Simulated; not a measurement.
Method: DFT PBE, scalar-relativistic, plane waves, PAW. Settings: cutoff 420 eV, Γ-centred meshes spaced at most about 0.3 Å⁻¹, and about 0.25 Å⁻¹ or finer for metals (2π included), Gaussian smearing. Collinear spin in cells that started with moments and kept them past the coarse steps, no spin elsewhere.

Temperature and zero-point effects are left out. All come from trial cells, and lower structures may exist.

**Question.** These unrelaxed guesses for CoPd are each relaxed within their symmetry. Order them by the energy at which they end, lowest first.
A.

```
Co Pd
1.0
     2.63870    0.00000    0.00000
    -1.31935    2.28518    0.00000
     0.00000    0.00000    4.09702
Co Pd
1 1
Direct
  0.00000 0.00000 0.00000
  0.00000 0.00000 0.50000
```

B.

```
Co Pd
1.0
     0.00000    2.17181    2.17181
     2.17181    0.00000    2.17181
     2.17181    2.17181    0.00000
Co Pd
1 1
Direct
  0.50000 0.50000 0.50000
  0.00000 0.00000 0.00000
```

C.

```
Co Pd
1.0
     2.89468    0.00000    0.00000
    -1.44734    2.50687    0.00000
     0.00000    0.00000    2.82332
Co Pd
1 1
Cartesian
  0.0000 0.0000 0.0000
  1.4473 0.8356 1.4117
```

**Answer.** C (ends in P-6m2, 0 meV/atom), A (ends in P6/mmm, 0.42 eV/atom), B (ends in Fm-3m, rock salt type, 0.81 eV/atom). Even the lowest end lies +0.10 eV/atom against the elements.

Another magnetic order may lie lower. Trial moments died out on the coarse mesh in Fm-3m; another magnetic start might hold. Cells relaxed within their symmetry can be saddle points. Some types were kept out of the candidates beforehand, so the set may lack a known form.

Wall-clock times with 2 atoms in the input, where recorded: PBE single point, 5 s; PBE cell relaxation (3 runs), 50 s to 9.5 min each. They ran on one thread of Intel Xeon at 2.5 GHz (Skylake/Cascade Lake). Launch command: `dft run input.yaml --threads 1 --pin off --max-ram 2560MiB --backend cpu --events-out ev --progress --plain --runs-dir out`. This isn't a like-for-like benchmark. The hosts were shared with other jobs. The program was a development build.
